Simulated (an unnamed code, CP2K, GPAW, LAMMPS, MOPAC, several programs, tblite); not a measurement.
# What each method gives for CsI (wurtzite)

CsI built on the wurtzite prototype (it has left that coordination), relaxed with r2SCAN in the unnamed code, was computed with several methods. It is hexagonal, P6_3/mmc (No. 194); a = 6.637 Å, c = 7.738 Å in the conventional setting, 73.80 Å³ an atom. Around Cs lie 5 I at 3.83–3.87 Å; around I lie 5 Cs at 3.83–3.87 Å. Computed, not measured; no magnetism was allowed, and whether the structure is a known phase isn't checked.

```yaml
crystal:
  lattice:
    - [6.63719, 0.00000, 0.00000]
    - [-3.31860, 5.74798, 0.00000]
    - [0.00000, 0.00000, 7.73753]
  atoms:
    - { symbol: Cs, position: [0.33333, 0.66667, 0.93751] }
    - { symbol: Cs, position: [0.66667, 0.33333, 0.43751] }
    - { symbol: I, position: [0.33333, 0.66667, 0.43749] }
    - { symbol: I, position: [0.66667, 0.33333, 0.93749] }
```

Gaps and times are for a single point on this cell; volume and bulk modulus come from each method's own relaxation or energy curve at fixed shape, which is too stiff where a cell has free coordinates or axes. Times are rough, from shared hosts (Arm Neoverse V2), and each method has its own mesh and cell size. A double dagger marks a value from a curve with shape and coordinates held. GFN1-xTB (tblite): levels, charges or heat of formation failed a check of plausibility, so no values are given. PM6 (MOPAC), PM7 (MOPAC), GFN1-xTB (tblite), GFN2-xTB (tblite) treat a cluster of cells at its zone centre, which samples few k points: where these miss a band edge, the gap comes out too large for that reason alone. Gaps from k meshes are read at a limited set of points (mesh, symmetry points, PBE's band edges), so each method's own least gap may be somewhat smaller. Force fields have no electrons; where one was fitted to this phase, its volume and modulus reflect the fit. xTB and the PM methods were fitted mostly to molecules, and can miss a solid's gap by electronvolts. Minimal bases can be far off for gaps. GLLB-SC's gap includes the derivative discontinuity. d marks a direct gap, i an indirect one (no mark: not told apart), a dash a value that wasn't computed or didn't pass its checks.

```csv
method,kind,gap (eV),own volume (Å³/atom),bulk modulus (GPa),atoms computed,processor time
ffield.eim (LAMMPS),force field,–,–,–,4,–
PM7 (MOPAC),semi-empirical,10.50,–,–,16,–
PM6 (MOPAC),semi-empirical,9.38,–,–,16,–
GFN1-xTB (tblite),tight binding,–,–,–,16,–
GFN2-xTB (tblite),tight binding,6.05,–,–,16,–
light PBE (260 eV and a coarse mesh),light plane-wave,3.73 d,–,–,4,4.5 s
PBE/SZV (CP2K),small basis,2.79 d,79.61‡,7‡,4,–
PBE/DZVP (CP2K),small basis,3.72 d,75.03‡,7‡,4,–
PBE,semilocal,3.74 d,74.69,6‡,4,19 s
r2SCAN,semilocal,4.31 d,73.80,7‡,4,48 s
GLLB-SC (GPAW),model potential,7.89,–,–,4,–
PBE/single zeta (GPAW),small basis,3.67 d,–,–,4,–
```

Against r2SCAN (4.31 eV) and with closed or daggered gaps left aside, the nearest gap at the points sampled is that of PBE (-0.57 eV) and the farthest that of PM7 (MOPAC) (+6.19 eV). r2SCAN is only a yardstick of convenience: semilocal gaps usually lie below measured ones, which GLLB-SC and hybrids aim to mend.

Volumes against r2SCAN's: PBE +1.2 %.

Relaxed on its own, the cell leaves this structure with ffield.eim (LAMMPS), so no volume is listed.

Spin-orbit coupling is left out, which matters wherever the heavy atoms make up the band edges.
